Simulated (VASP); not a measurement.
Input of a VASP 6.6.1 run:

The input INCAR:

```
ALGO     = Fast           # electronic algorithm
EDIFF    = 1E-4           # SCF threshold, eV
EDIFFG   = -0.08          # ionic threshold
ENCUT    = 520            # plane-wave cutoff, eV
GGA      = PE             # functional
IBRION   = 2              # ionic algorithm
ISIF     = 3              # what is computed and relaxed
ISMEAR   = 0              # smearing method
KPAR     = 2            
LASPH    = True           # aspherical terms in the spheres
LCHARG   = False          # write CHGCAR
LREAL    = False          # projectors in reciprocal space
LWAVE    = False          # write WAVECAR
NELM     = 60             # most SCF steps
NSW      = 24             # ionic steps
PREC     = Normal         # precision mode
SIGMA    = 0.15           # smearing width, eV
```

Contents of KPOINTS:

```
k-points
0
Gamma
  8 8 8
```

POSCAR

```
Ti2C
1.0
    0.0000000000      1.8582435700      5.8454499100
    1.7655833100      0.0000000000      5.8454499100
    1.7655833100      1.8582435700      0.0000000000
Ti C
2 1
Direct
    0.3405790000      0.3405790000      0.6594210000
    0.6594210000      0.6594210000      0.3405790000
    0.0000000000      0.0000000000      0.0000000000
```

Potentials or basis: VASP PAW PBE potentials, release 64 (Ti_sv, C).

Command:

```sh
$ cat potpaw_PBE.64/Ti_sv/POTCAR potpaw_PBE.64/C/POTCAR > POTCAR
$ mpirun -np 2 vasp_std > vasp.out
```

Question: Predict the relaxed volume.

Answer: 12.83 Å³/atom.

Question: What does it give for the band gap on the k mesh?

Answer: None (metal or under the smearing width).

Final structure:
```
Ti C
1.0
     0.00000    2.34010    5.12119
     1.60552    0.00000    5.12119
     1.60552    2.34010    0.00000
Ti C
2 1
Direct
  0.36653 0.36653 0.63347
  0.63347 0.63347 0.36653
  0.00000 0.00000 0.00000
```

Run time: the PBE cell relaxation behind this (3 atoms in its input) took 6.2 min on 2 MPI ranks of AMD EPYC 9R45 (Zen 5). The host was shared with other jobs.
